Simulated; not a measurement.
Level of theory: DFT PBE, scalar-relativistic, plane waves, PAW. All cells share a 420 eV cutoff and Γ-centred k meshes spaced at most about 0.3 Å⁻¹ (2π included). No spin polarisation in the final relaxations.

All energies are static (0 K, no zero-point motion). All come from trial cells, and lower structures may exist.

Question: Which of these relaxed structures of Sn2GeO3 is the lowest in energy?
A.

```cif
data_structure
_symmetry_space_group_name_H-M 'P2_1/m'
_symmetry_Int_Tables_number 11
_cell_length_a 4.2481
_cell_length_b 10.2520
_cell_length_c 5.0627
_cell_angle_alpha 90.000
_cell_angle_beta 90.925
_cell_angle_gamma 90.000
_cell_volume 220.46
loop_
_atom_site_label
_atom_site_type_symbol
_atom_site_symmetry_multiplicity
_atom_site_Wyckoff_symbol
_atom_site_fract_x
_atom_site_fract_y
_atom_site_fract_z
_atom_site_occupancy
Sn1 Sn 4 f 0.75980 0.92014 0.76482 1
Ge1 Ge 2 e 0.67999 0.25000 0.81264 1
O1 O 2 e 0.27080 0.25000 0.97579 1
O2 O 4 f 0.24737 0.91023 0.96481 1
```

B.

```cif
data_structure
_symmetry_space_group_name_H-M 'P4mm'
_symmetry_Int_Tables_number 99
_cell_length_a 3.7905
_cell_length_b 3.7905
_cell_length_c 14.7350
_cell_angle_alpha 90.000
_cell_angle_beta 90.000
_cell_angle_gamma 90.000
_cell_volume 211.71
loop_
_atom_site_label
_atom_site_type_symbol
_atom_site_symmetry_multiplicity
_atom_site_Wyckoff_symbol
_atom_site_fract_x
_atom_site_fract_y
_atom_site_fract_z
_atom_site_occupancy
Sn1 Sn 1 a 0.00000 0.00000 0.07582 1
Sn2 Sn 1 b 0.50000 0.50000 0.26237 1
Sn3 Sn 1 b 0.50000 0.50000 0.58768 1
Sn4 Sn 1 b 0.50000 0.50000 0.91465 1
Ge1 Ge 1 a 0.00000 0.00000 0.40944 1
Ge2 Ge 1 a 0.00000 0.00000 0.73509 1
O1 O 2 c 0.50000 0.00000 0.99569 1
O2 O 2 c 0.50000 0.00000 0.34311 1
O3 O 2 c 0.50000 0.00000 0.66868 1
```

Answer: A. It has space group P2_1/m (No. 11); the next, B, with space group P4mm (No. 99), lies 14 meV/atom higher. Counting O atoms around Ge and Sn (those within 1.25 times the shortest such distance or 1.15 times the sum of covalent radii, 1.27 where that leaves under three), the lowest has Sn 4, Ge 3 and the next has Sn 4, Ge 4.

No dispersion correction is applied, so the spacing and binding between layers, chains or molecules are poorly described (P2_1/m, P4mm), and this can change margins and order among such cells. Cells relaxed within their symmetry can be saddle points. Some structure types and database cells were kept out of the candidates from the start, so a known form may be missing.

Timing: of two of the runs behind this (PBE cell relaxation; inputs of 12 atoms), the shorter needed 4.6 min of wall time and the longer 6.5 min, on one thread of Arm Neoverse V2. Launch command: `dft run input.yaml --threads 1 --pin off --max-ram 2560MiB --backend cpu --events-out ev --progress --plain --runs-dir out`. The hosts were shared, so the times are rough. The program was a development build.
